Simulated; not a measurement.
**Run record: Lu$_{3}$TaIn$_{2}$Bi$_{2}$**

Lu$_{3}$TaIn$_{2}$Bi$_{2}$ is taken as an unrelaxed stack of two materials, 8 atoms in the cell.

Method: DFT, PBE, PAW, plane waves, scalar-relativistic.

The input:

```yaml
crystal:
  lattice:
    - [4.706465, 0.006955, 0.080222]
    - [-0.009715, -6.585837, -0.054603]
    - [0.118607, 0.057797, 6.864028]
  atoms:
    - { symbol: Bi, position: [0.123632, 0.680111, 0.345852] }
    - { symbol: Bi, position: [0.593744, 0.079648, 0.216585] }
    - { symbol: In, position: [0.611621, 0.501343, 0.122197] }
    - { symbol: In, position: [0.119217, 0.259199, 0.414691] }
    - { symbol: Ta, position: [0.099702, 0.36799, 0.869793] }
    - { symbol: Lu, position: [0.091281, 0.857152, 0.890259] }
    - { symbol: Lu, position: [0.537527, 0.5443, 0.675541] }
    - { symbol: Lu, position: [0.623684, 0.078519, 0.649119] }
hamiltonian:
  xc: pbe
  pseudopotentials: { kind: paw }
basis:
  ecutwfc: 420
kpoints:
  mp_grid: { grid: [5, 4, 3] }
scf:
  occupations: { method: fermi_dirac, width: 0.05 }
  lower_state_search: "off"
output:
  forces: true
  stress: true
  write_density: true
  write_potential: true
  elf: true
  volumetric_format: npy
```

The run was started with:
```sh
dft run input.yaml --threads 2 --pin off --max-ram 5120MiB --backend cpu --events-out ev --progress --plain --runs-dir out
```

Output (shortened):

```
Pseudopotentials: kind: paw
Pseudopotential: Bi, paw, valence charge 15, recommended cutoff 420 eV (normal), Bi.paw
Pseudopotential: In, paw, valence charge 13, recommended cutoff 420 eV (normal), In.paw
Pseudopotential: Ta, paw, valence charge 13, recommended cutoff 420 eV (normal), Ta.paw
Pseudopotential: Lu, paw, valence charge 25, recommended cutoff 420 eV (normal), Lu.paw
Functional definition: PBE
Crystal: 8 atoms, lattice volume = 212.680 Å³
Basis set: ecut = 420 eV, 4139 PW (Γ), exchange–correlation on 64×90×96 points (8 copies of the dense FFT grid, shifted against one another)
Bands: 87, of which v1, the nominal top of the filled ones, is band 72 counted from 1 (71 counted from 0)
Symmetry: 1 space group operations
Space group: P1 (ITA 1), of the structure as read, at distance tolerance 6.0e-5 Å
k-points: 31 of 60 (time reversal used)
Non-local potential: Bi, projectors of the file, l = 0: 2, l = 1: 2, l = 2: 2, l = 3: 2
Non-local potential: In, projectors of the file, l = 0: 2, l = 1: 2, l = 2: 2, l = 3: 2
Non-local potential: Ta, projectors of the file, l = 0: 3, l = 1: 2, l = 2: 2, l = 3: 1
Non-local potential: Lu, projectors of the file, l = 0: 3, l = 1: 2, l = 2: 2, l = 3: 3
Initial density: superposition of atomic densities (neutral atoms: chi_scale 0, normalization atom), corrected by the library's trained network
Initial wavefunctions: pseudopotential atomic-orbital guess
Functional: x = pbe(κ = 0.804, μ = 0.2195149727645171), c = pbe(β = 0.06672455060314922)
SCF iter   1: F=—  HF=-90115.722468 eV  |F-HF|=—  |Δ(HF+E_count)|=         —  Δρ=3.72e-3  dr2=5.16e-2  ethr=1.77e-3  ⟨swp⟩=7.1  Hψ=12141  notcnv=0  defer=24
preconditioner: auto → Kerker (q_TF=auto, 2.557 Å⁻¹)  [metal: Δε(μ)=0.009 eV  Ē_g=14.145 eV  σ=0.050 eV  W_gap=0.05  n_scr=62 (ndim 8)  ℏωp=29.0 eV  f_vac=0.000  D(μ)=9.55/eV (n_scr^D=76)]
SCF iter   2: F=—  HF=-90115.713283 eV  |F-HF|=—  |Δ(HF+E_count)|=   9.19e-3  Δρ=2.23e-3  dr2=2.06e-2  ethr=3.58e-5  ⟨swp⟩=2.7  Hψ=5308  notcnv=0  defer=117
SCF iter   3: F=—  HF=-90115.711214 eV  |F-HF|=—  |Δ(HF+E_count)|=   2.07e-3  Δρ=6.22e-4  dr2=1.07e-3  ethr=1.43e-5  ⟨swp⟩=2.0  Hψ=3805  notcnv=0  defer=117
SCF iter   4: F=—  HF=-90115.711129 eV  |F-HF|=—  |Δ(HF+E_count)|=   8.43e-5  Δρ=5.00e-4  dr2=4.66e-4  ethr=7.45e-7  ⟨swp⟩=3.0  Hψ=6075  notcnv=0  defer=117
SCF iter   5: F=—  HF=-90115.710877 eV  |F-HF|=—  |Δ(HF+E_count)|=   2.52e-4  Δρ=2.20e-4  dr2=1.20e-4  ethr=3.24e-7  ⟨swp⟩=3.0  Hψ=5159  notcnv=0  defer=117
SCF iter   6: F=—  HF=-90115.710866 eV  |F-HF|=—  |Δ(HF+E_count)|=   1.12e-5  Δρ=7.91e-5  dr2=1.89e-5  ethr=8.33e-8  ⟨swp⟩=2.0  Hψ=4399  notcnv=0  defer=117
SCF iter   7: F=—  HF=-90115.710886 eV  |F-HF|=—  |Δ(HF+E_count)|=   1.99e-5  Δρ=5.25e-5  dr2=6.05e-6  ethr=1.32e-8  ⟨swp⟩=3.0  Hψ=6051  notcnv=0  defer=117
SCF iter   8: F=—  HF=-90115.710881 eV  |F-HF|=—  |Δ(HF+E_count)|=   4.76e-6  Δρ=1.66e-5  dr2=1.03e-6  ethr=4.20e-9  ⟨swp⟩=3.0  Hψ=5633  notcnv=0  defer=117
SCF iter   9: F=—  HF=-90115.710881 eV  |F-HF|=—  |Δ(HF+E_count)|=   8.65e-8  Δρ=9.03e-6  dr2=2.57e-7  ethr=7.19e-10  ⟨swp⟩=2.1  Hψ=4715  notcnv=0  defer=117
SCF iter  10: F=—  HF=-90115.710881 eV  |F-HF|=—  |Δ(HF+E_count)|=   4.18e-8  Δρ=5.01e-6  dr2=5.57e-8  ethr=6.94e-11  ⟨swp⟩=21.9  Hψ=37419  notcnv=0
SCF iter  11: F=-90115.710881 eV  HF=-90115.710881 eV  |F-HF|=1.43e-8  |Δ(HF+E_count)|=   7.09e-8  Δρ=2.59e-6  dr2=1.77e-8  ethr=3.87e-11  ⟨swp⟩=13.1  Hψ=28589  notcnv=0
SCF 1 converged in 11 iterations: F = -90115.710881 eV  dr2 = 1.77e-8
  Residual-converged pass: ⟨swp⟩=1.0  Hψ=2821  notcnv=0  max |occ|·‖R‖ = 7.1e-9 eV (tolerance 1.0e-8 eV)  dr2=1.77e-8  dr2_onsite=9.34e-9  max |Δocc| = 4.6e-12
  greatest PAW one-centre occupation: 0.999 electrons in one spin orbital (limit 2), on the Ta atom at site 4 (counted from 0), in its partial waves of l = 0
SCF converged after 11 iterations
Free energy (F): -90115.710881 eV
Harris-Foulkes:  -90115.710881 eV  (|F-HF|=1.43e-8)
Internal energy: -90115.634518 eV  (E = F + TS)
E sigma→0 (E₀):  -90115.672699 eV
Entropy (-TS):   -0.076363 eV (-9.545 meV/atom)
Fermi energy:    13.405216 eV
--- Per-component energies (eV) ---
  E_band       = -312.824930
  E_kinetic    = 2718.018219
  E_local      = -27502.858189  (includes V_loc(G=0)·N_el)
  E_nonlocal   = 3596.568224
  E_hartree    = 11288.143337
  E_xc         = -1608.239339
  E_vxc        = -1469.025658  (∫ρ·V_xc dr)
  E_paw        = -60153.789898  (= ΣΔE_a)
  E_vpaw       = -231.804150  (= ΣTr[D̂ρ^β])
  E_aug_tail   = -0.000557  (compensation charges beyond the density's cutoff)
  E_ewald      = -18453.476315
  E_smearing   = -0.076363  (= −TS)
  E_closure    = 0.000000  (closes the sum)
  Σ components = -90115.710881   (vs F -90115.710881, Δ=0.00e0)
--- Forces (eV/Å), atoms counted from 1 ---
  atom   1  Bi    -0.45590713    -1.96279558     0.22933222
  atom   2  Bi     0.53121735     1.49131991    -1.85223148
  atom   3  In     0.07591142    -0.86423071    -0.89806981
  atom   4  In    -0.65776971     0.29766164     1.11963001
  atom   5  Ta    -1.04071350     1.85983632     0.33337163
  atom   6  Lu    -0.02317911     0.67759122     0.81694838
  atom   7  Lu     2.04104592    -1.33635801    -1.06342625
  atom   8  Lu    -0.47059587    -0.16301585     1.31443007
  max |Σ_I F_I| component: 1.52e-5 eV/Å
--- Stress (GPa, compression-positive) ---
        4.443572       0.000429      -2.059939
        0.000429       8.124759       3.555931
       -2.059940       3.555932       1.609219
  P = ⅓ Tr σ = 4.7259 GPa (47.259 kbar)
--- Band table (eV; the first three rows and the last of 31) ---
k-point 0: bands = ["-54.5930", "-43.2194", "-42.9402", "-42.4720", "-21.2309", "-21.0509", "-21.0076", "-13.9996", "-13.9631", "-13.8258", "-13.7071", "-13.6815", "-13.5923", "-13.2630", "-13.1686", "-13.0871", "-9.5548", "-9.5302", "-9.4794", "-9.4733", "-9.4640", "-9.3611", "-9.3371", "-9.3136", "-9.2836", "-9.2746", "-1.5407", "-1.4314", "-1.3837", "-1.3456", "-1.3411", "-1.3055", "-1.2831", "-1.2360", "-1.2191", "-1.1895", "1.1608", "2.8969", "7.0276", "7.6771", "7.9975", "8.0026", "8.0235", "8.0297", "8.0457", "8.0525", "8.0556", "8.2587", "8.2606", "8.2679", [...]
k-point 1: bands = ["-54.5930", "-43.2194", "-42.9402", "-42.4720", "-21.2309", "-21.0509", "-21.0076", "-13.9997", "-13.9633", "-13.8267", "-13.7072", "-13.6824", "-13.5922", "-13.2634", "-13.1686", "-13.0871", "-9.5547", "-9.5302", "-9.4788", "-9.4710", "-9.4636", "-9.3610", "-9.3372", "-9.3138", "-9.2835", "-9.2744", "-1.5401", "-1.4313", "-1.3834", "-1.3467", "-1.3380", "-1.3045", "-1.2827", "-1.2368", "-1.2189", "-1.1889", "1.2312", "2.9028", "6.6587", "7.3321", "7.9964", "8.0029", "8.0236", "8.0284", "8.0456", "8.0538", "8.0562", "8.2603", "8.2630", "8.2649", [...]
k-point 2: bands = ["-54.5930", "-43.2194", "-42.9401", "-42.4721", "-21.2309", "-21.0508", "-21.0069", "-13.9995", "-13.9597", "-13.8317", "-13.6883", "-13.6736", "-13.5934", "-13.2640", "-13.1698", "-13.1140", "-9.5545", "-9.5297", "-9.4792", "-9.4733", "-9.4641", "-9.3606", "-9.3374", "-9.3136", "-9.2838", "-9.2747", "-1.5407", "-1.4317", "-1.3837", "-1.3444", "-1.3400", "-1.3054", "-1.2821", "-1.2353", "-1.2197", "-1.1896", "1.3386", "2.5358", "7.1075", "7.8516", "7.9983", "8.0029", "8.0232", "8.0352", "8.0447", "8.0503", "8.0583", "8.2588", "8.2608", "8.2698", [...]
k-point 30: bands = ["-54.5930", "-43.2189", "-42.9405", "-42.4721", "-21.2321", "-21.0518", "-21.0079", "-14.0241", "-13.9734", "-13.8303", "-13.6899", "-13.6619", "-13.5809", "-13.2623", "-13.1741", "-13.1129", "-9.5523", "-9.5280", "-9.4792", "-9.4700", "-9.4619", "-9.3591", "-9.3390", "-9.3128", "-9.2850", "-9.2720", "-1.5176", "-1.4528", "-1.4112", "-1.3495", "-1.3281", "-1.3015", "-1.2800", "-1.2346", "-1.2171", "-1.2071", "2.0374", "2.5632", "6.9153", "7.4346", "7.9988", "8.0010", "8.0246", "8.0300", "8.0417", "8.0498", "8.0526", "8.2603", "8.2649", "8.2717", [...]
```

The run took 70 s on 2 threads of Arm Neoverse V2 (shared host), peak memory 0.79 GiB.
